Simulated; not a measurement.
Relaxed sheet of SiS₂ (a trial structure of the 1H type):

```
Si S
1.0
     3.21643    0.00000    0.00000
    -1.60822    2.78551    0.00000
     0.00000    0.00000   32.00000
Si S
1 2
Direct
  0.00000 0.00000 0.50000
  0.33333 0.66667 0.54546
  0.33333 0.66667 0.45454
```

Level of theory: DFT PBE+D3(BJ), scalar-relativistic, plane waves, PAW. Cutoff 420 eV; k points 12×12×1 on the computed 3-atom cell (Γ-centred); Gaussian smearing, width 0.01 eV; no spin polarisation. No periodic images along c.

Atoms relax at each strain; stress is positive in compression. Unstrained: gap 0.13 eV, thickness 2.909 Å.

Q: How does it respond to biaxial strain of -4, -2, +2, +4, +7 %?

A:
| strain (%) | ΔE (meV/cell) | σxx (N/m) | σyy (N/m) | gap | thickness (Å) |
| --- | --- | --- | --- | --- | --- |
| -4 | 158.2 | 7.64 | 7.64 | none (metal or semimetal) | 2.921 |
| -2 | 39.0 | 3.47 | 3.47 | none (metal or semimetal) | 2.915 |
| +2 | 36.1 | -3.07 | -3.07 | 0.22 eV | 2.912 |
| +4 | 136.8 | -5.57 | -5.57 | 0.27 eV | 2.917 |
| +7 | 387.5 | -8.42 | -8.42 | 0.31 eV | 2.927 |

Spin polarisation was left out, and a magnetic state may lie lower. The smearing is narrow for a metal on this mesh. Gaps are read on the k points sampled, so a band crossing between them can be missed.

Wall time of the runs with 3 atoms in the input, where recorded: PBE+D3(BJ) relaxation (5 runs), 24 to 32 s each; PBE+D3(BJ) cell relaxation, 30 s. They ran on one thread (processor not recorded). This isn't a like-for-like benchmark. The program was a development build.
